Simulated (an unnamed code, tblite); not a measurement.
Errors in the dipole moment

10 molecules of light elements (H to F); the dipole moment in D, computed less measured. Shapes, held fixed at every level: PBE0-D4/def2-TZVP. No vibrational averaging. Dipoles are compared by magnitude; molecules under 1 D, whose direction can flip, are left out. Programs: unnamed code, tblite 0.8.0. Measured values: NIST CCCBDB.

Levels: A = GFN1-xTB; B = PBE-D4/def2-TZVPP; C = r2SCAN-D4/def2-TZVPP; D = wB97M-V/def2-TZVPP.

| molecule | measured | A | B | C | D |
| --- | --- | --- | --- | --- | --- |
| HOF (SMILES OF) | 2.23 | +0.27 | -0.35 | -0.30 | -0.27 |
| NH3 (ammonia) | 1.47 | +0.67 | +0.10 | +0.12 | +0.14 |
| CH2N2 (cyanamide) | 4.32 | +0.62 | +0.28 | +0.39 | +0.30 |
| CHF3 (trifluoromethane) | 1.65 | +0.43 | -0.22 | -0.15 | -0.09 |
| C2F3N (cyanotrifluoromethane) | 1.33 | -0.76 | +0.15 | +0.16 | +0.07 |
| C2H3N (acetonitrile) | 3.92 | -0.02 | +0.02 | +0.13 | +0.08 |
| C2H3F3 (1,1,1-trifluoroethane) | 2.32 | +0.46 | -0.18 | -0.09 | -0.04 |
| C2H5F (SMILES CCF) | 1.96 | +0.38 | -0.21 | -0.13 | -0.09 |
| C3H4O (cyclopropanone) | 2.67 | +0.93 | +0.10 | +0.22 | +0.27 |
| C2H7N (dimethylamine) | 1.03 | +0.50 | -0.16 | -0.13 | -0.07 |

(1) Sum up the errors.

Answers

(1) 
| level | kind | mean error | mean absolute error | worst case |
| --- | --- | --- | --- | --- |
| GFN1-xTB | semi-empirical | +0.348 | 0.504 | C3H4O |
| PBE-D4/def2-TZVPP | GGA | -0.047 | 0.177 | HOF |
| r2SCAN-D4/def2-TZVPP | meta-GGA | +0.022 | 0.182 | CH2N2 |
| wB97M-V/def2-TZVPP | range-separated hybrid | +0.030 | 0.142 | CH2N2 |

On this set wB97M-V/def2-TZVPP has the smallest mean absolute error and GFN1-xTB the largest. GFN1-xTB is too high in 8 of 10. The tabulated values of HOF, C2F3N are in doubt (older tables, estimates, or at odds with other calculations) and kept here. Over the 8 molecules whose values aren't doubted the mean absolute errors are A 0.501; B 0.159; C 0.170; D 0.135. The smallest two are near a tie. The set is small.

Timing: 53 timed runs behind this, on 1 to 4 threads of various AMD EPYC, Arm Neoverse and Intel Xeon processors (where recorded). Of these: PBE0-D4/def2-TZVP vibrational analysis in the unnamed code (10 runs, 3 to 10 atoms), 3.3 to 83 s each on 2 to 4 threads. Each time covers all that its run computed. Some hosts were shared, and the unnamed code was a development build.
